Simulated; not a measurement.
## Two states of NiO

```
Ni O
1.0
     2.01859    2.01859    0.00000
    -2.01859    2.01859    0.00000
     0.00000    0.00000    4.03718
Ni O
2 2
Direct
  0.00000 0.00000 0.00000
  0.50000 0.50000 0.50000
  0.00000 0.00000 0.50000
  0.50000 0.50000 0.00000
```

Single point with r2SCAN. Cutoff 500 eV, PAW datasets, 8×8×5 Γ-centred k mesh, fermi-dirac filling (width 0.0219 eV).

State A: Ni1 up, Ni2 down (collinear spin). State B: Ni1 up, Ni2 up (collinear spin).

Compare the two self-consistent states.

State B is lower by 14.5 meV an atom at zero smearing.

```json
{"state": "A", "free energy (meV/atom)": "14.5", "largest moment in a small sphere (μB)": "1.66", "net moment (μB/cell)": "0.00", "gap on mesh (eV)": "0.52", "pressure (GPa)": "30.5", "largest force (eV/Å)": "0.00"}
{"state": "B", "free energy (meV/atom)": "0.0", "largest moment in a small sphere (μB)": "1.65", "net moment (μB/cell)": "4.00", "gap on mesh (eV)": "0.41", "pressure (GPa)": "30.4", "largest force (eV/Å)": "0.00"}
```

Origin: a known structure type with other elements, at an estimated volume, so it need not be a known compound. Caveats: atoms or cell far from equilibrium; gaps of Fe, Co and Ni magnets come out low on these datasets; an odd or shifted mesh can miss the band edges, so this level's true gap may be smaller.

Time and hardware: of two timed runs behind this (inputs of 4 atoms), the shorter took 24 s of wall time and the longer 27 s, on one thread (processor not recorded). The program was a development build.
